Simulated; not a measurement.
SiGeHH (chair-type functionalised monolayer), relaxed with r2SCAN. The sheet's in-plane cell has a = 3.934 Å, b = 3.934 Å (γ = 120.0°), and its outermost atoms lie 3.75 Å apart along the normal. Si is surrounded by 1 H at 1.49 Å and 3 Ge at 2.38 Å; Ge is surrounded by 1 H at 1.53 Å and 3 Si at 2.38 Å; H is surrounded by 1 Si at 1.49 Å; H is surrounded by 1 Ge at 1.53 Å.

The questions ask for values computed with an electronic-structure code on this geometry. No spin polarisation. The prototype was imposed, so other structures may be more stable.

Given (12×12×1 mesh): PBE gives a direct gap of 1.93 eV at Γ.

(1) How does the gap change from PBE to r2SCAN (12×12×1)?

(2) Estimate the gap with r2SCANh on 6×6×1.

(3) Roughly how does the cost of the r2SCAN0 run (6×6×1) compare with r2SCAN's (12×12×1)?

Results:

(1) r2SCAN gives a direct gap of 2.26 eV at Γ. The gap differs by +0.33 eV from PBE's.

(2) The r2SCANh gap is direct at Γ: 2.75 eV. The gap differs by +0.82 eV from PBE's.

(3) About 10 times as much (7 core-minutes against 50 core-seconds, on 4 threads of Arm Neoverse V1, on a shared host).

The runs are scalar-relativistic, without spin-orbit coupling.

The meshes of the hybrids are coarse, so their gaps aren't converged to the digits shown.

For some runs the program warns that the potential is rough where the density is thin, which bears on empty states near the vacuum.
